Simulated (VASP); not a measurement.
CuS:

```xyz
2
Lattice="3.4355 0.0000 0.0000 -1.7178 2.9753 0.0000 0.0000 0.0000 3.3529" Properties=species:S:1:pos:R:3 pbc="T T T"
Cu    0.0000    0.0000    0.0000
S     1.7178    0.9918    1.6765
```

Measurements of this composition are mostly on another form, of space group No. 194.

Base run:

| Item | Value |
| --- | --- |
| Program | VASP 6.6.1 |
| Functional | r2SCAN |
| Potentials or basis | VASP PAW PBE potentials, release 64 (Cu, S) |
| Cutoff | 520 eV |
| k mesh | 6 × 6 × 6 |
| Occupations | gaussian, width 0.05 eV |
| Spin | collinear spin, ferromagnetic start |
| Starting moments | [0.6, 0.0] μB |
| Fixed moment | 4 μB |
| Hubbard terms | Cu d U = 7 eV |

Its results: pressure 15.1 GPa; net moment 4.00 μB per cell; site moments Cu +1.39; S +1.23 μB.

Task: The run is repeated on the same cell with these changes: fixed moment from 4 μB to none; hubbard terms from Cu d U = 7 eV to Cu d U = 5 eV. What comes out?

Result: Pressure -10.5 GPa; net moment 0.25 μB per cell; site moments Cu +0.07; S +0.13 μB.

Caveats: the PAW data sets were made with another functional, which shifts forces and pressure a little; the moment is held away from its start (some runs); the total moment is fixed, so each spin has its own Fermi level (some runs); a cell with one magnetic atom can't hold antiferromagnetic order, which such compounds often take (some runs).

Run times: of two timed runs behind this (r2SCAN+U single point; inputs of 2 atoms), the shorter took 2 min of wall time and the longer 3 min, on one MPI rank of Intel Xeon 6975P-C (Granite Rapids). Launch command: `mpirun -np 1 vasp_std > vasp.out`. The hosts were shared with other jobs.
